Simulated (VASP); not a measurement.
Runs of VASP 6.6.1 on TiAs. The structure is tetragonal, space group P4/nmm (No. 129). The conventional cell has a = 3.594 Å, b = 3.594 Å, c = 5.350 Å, α = 90.00°, β = 90.00°, γ = 90.00°. Ti (site symmetry 4mm) is surrounded by 6 As at 2.59 to 2.76 Å. As (site symmetry 4mm) is surrounded by 6 Ti at 2.59 to 2.76 Å. The cell was built by a generator and needn't be a form met in nature.

| U | gap on the mesh (eV) | pressure (GPa) | relaxed volume (Å³/atom) |
| --- | --- | --- | --- |
| Ti d U = 3 eV | none | 0.0 | (b) |
| Ti d U = 2 eV | none | 0.0 | (a) |
| Ti d U = 6 eV | none | 0.0 | 17.69 |
| Ti d U = 5 eV | none | 0.0 | 17.55 |
| Ti d U = 4 eV | none | 0.0 | 17.41 |

Alike in all rows: task relaxation of cell and atoms; level PBEsol+U; potentials or basis VASP PAW PBE potentials, release 64 (Ti_sv, As); no spin polarisation; cell relaxed; k mesh 5 × 5 × 4; cutoff (eV) 600; smearing fermi-dirac 0.05 eV.

Estimate the missing entries.

(a) 17.08; (b) 17.25.

Caveats: the PAW data sets were made with another functional, which shifts forces and pressure a little; U without spin polarisation on a metal has little footing; the U is typed as a test and isn't derived for this compound.

A k mesh can miss the band edges, and the runs leave out spin-orbit coupling on As.

A gap of «none» marks a metal or a gap under the smearing width.

Not every run made on this cell is shown here.

Timing: 5 timed runs behind this (PBEsol+U cell relaxation; inputs of 4 atoms) took 5.2 to 14 min of wall time each (median 13 min), on one MPI rank of Intel Xeon Platinum 8488C (Sapphire Rapids). Launch command: `mpirun -np 1 vasp_std > vasp.out`. The hosts were shared with other jobs, which can slow a run.
